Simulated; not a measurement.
Computed with an electronic-structure code, DFT PBE, scalar-relativistic, plane waves, PAW. Settings: cutoff 420 eV, Γ-centred meshes spaced at most about 0.3 Å⁻¹, and about 0.25 Å⁻¹ or finer for metals (2π included), Gaussian smearing. No spin polarisation.

Temperature and zero-point effects are left out.

Two forms of Ge2Sb were relaxed alike.

A.

```yaml
crystal:
  lattice:
    - [3.17121, -2.78469, 0.00000]
    - [3.17121, 2.78469, 0.00000]
    - [0.00000, 0.00000, 8.45629]
  atoms:
    - { symbol: Ge, position: [0.94565, 0.63027, 0.75000] }
    - { symbol: Ge, position: [0.05435, 0.36973, 0.25000] }
    - { symbol: Ge, position: [0.36973, 0.05435, 0.75000] }
    - { symbol: Ge, position: [0.63027, 0.94565, 0.25000] }
    - { symbol: Sb, position: [0.50000, 0.50000, 0.00000] }
    - { symbol: Sb, position: [0.50000, 0.50000, 0.50000] }
```

B.

```yaml
crystal:
  lattice:
    - [0.00000, 3.36474, 3.36474]
    - [3.36474, 0.00000, 3.36474]
    - [3.36474, 3.36474, 0.00000]
  atoms:
    - { symbol: Ge, position: [0.75000, 0.75000, 0.75000] }
    - { symbol: Ge, position: [0.50000, 0.50000, 0.50000] }
    - { symbol: Sb, position: [0.00000, 0.00000, 0.00000] }
```

Question: Which is lower in energy, and by how much?

Answer: A is lower, by 78 meV/atom. A has space group Cmcm (No. 63), 24.9 Å³/atom and no gap on its mesh; B has space group F-43m (No. 216), 25.4 Å³/atom and no gap. Counting all near atoms (for each partner element, those within 1.25 times its shortest distance or 1.15 times the sum of covalent radii, where it is the nearest in units of that sum or under 1.3; a plus sign parts groups by distance over the sum of covalent radii; the shortest distance is added where it exceeds 1.18 times the sum of covalent radii; a slash parts the counts of unlike sites), A has Ge 7, Sb 8 and B has Ge 8/10 from 2.9 Å, Sb 4+6. Even the lower one lies +0.28 eV/atom against the reference forms of the elements (uncorrected), so neither is stable at this level. In A, around Ge lie 3 Ge at 2.69–2.83 Å, 2 Sb at 2.93 Å and 2 Sb at 3.15 Å; Sb is surrounded by 4 Ge at 2.93 Å and 4 Ge at 3.15 Å. In B, Ge on its first site has 4 Ge at 2.91 Å and 4 Sb at 2.91 Å; around Ge on its second site lie 4 Ge at 2.91 Å and 6 Sb at 3.36 Å; around Sb lie 4 Ge at 2.91 Å and 6 Ge at 3.36 Å. Origin: A, invented, then shaken at random and relaxed again; B, invented. The lowest form computed isn't among them: it has space group P-3m1 (No. 164), 23.1 Å³/atom and lies 99 meV/atom below the best shown.

Spin–orbit coupling, which can matter for Sb, is left out. Cells relaxed within their symmetry can be saddle points. Some candidate types were left out of the draw beforehand, so a known form may be missing.
